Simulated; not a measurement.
# CeO2: pressure against volume per atom

All results are calculated (development build). Equation of state of a cubic crystal from periodic Kohn-Sham density functional theory without spin; pressure of the converged LAPW basis.

Cell of the first row (space group Fm-3m, No. 225):
```
cell vectors (Å)
   0.0000     2.6574     2.6574
   2.6574     0.0000     2.6574
   2.6574     2.6574     0.0000
atoms (fractions of the cell vectors)
Ce  0.00000  0.00000  0.00000
O   0.25000  0.25000  0.25000
O   0.75000  0.75000  0.75000
```

Settings of every row: formula CeO2; structure type fluorite; functional r2SCAN; spin treatment none; k mesh 11x11x11; occupation method fermi-dirac; occupation width 0.1 eV; datasets all-electron LAPW; dirac inner shells no; nucleus point.

```csv
row,volume per atom (Å³),pressure (GPa),energy above lowest point (meV/atom)
1,12.51,15.303,39.62
2,12.918,7.585,10.75
3,13.326,?,?
4,13.734,-4.522,4.63
5,14.142,-9.234,22.31
```

Question: what pressure should row 3 give?

Worked fit of pressure. Take u = (V_r/V)^(2/3) − 1 with V_r = 13.326 Å³ an atom, which is twice the finite (Eulerian) strain; such expansions in the strain, on which the Birch-Murnaghan equation of state is built, carry the rest volume and the bulk modulus. The shown rows have u = 0.04303, 0.02095, -0.0199, -0.03885. Least squares give pressure = 1.0314 + 296.083 × u + 824.09 × u² GPa; a straight line predicts inner rows, each left out in turn, worse (root mean square 0.8 against 0.029 GPa). The rows lie off it by 0.005, -0.011, 0.012, -0.006 (root mean square 0.009 GPa). The pressure vanishes at u = -0.0035, or V = 13.4 Å³ an atom, and there the bulk modulus at fixed shape and fractions is B = −V dP/dV = (2/3)(1 + u) dP/du = 193 GPa. The withheld row has u = 0, so the fit gives 1.0314 + 296.083 × (0) + 824.09 × (0)² = 1.031 GPa.

The calculation gave 1.036 GPa. The fit lies 0.005 GPa (0.02 % of the column's range) below it; its largest miss of a shown row is 0.012 GPa.

The other values of row 3: energy above lowest point 0 meV/atom.
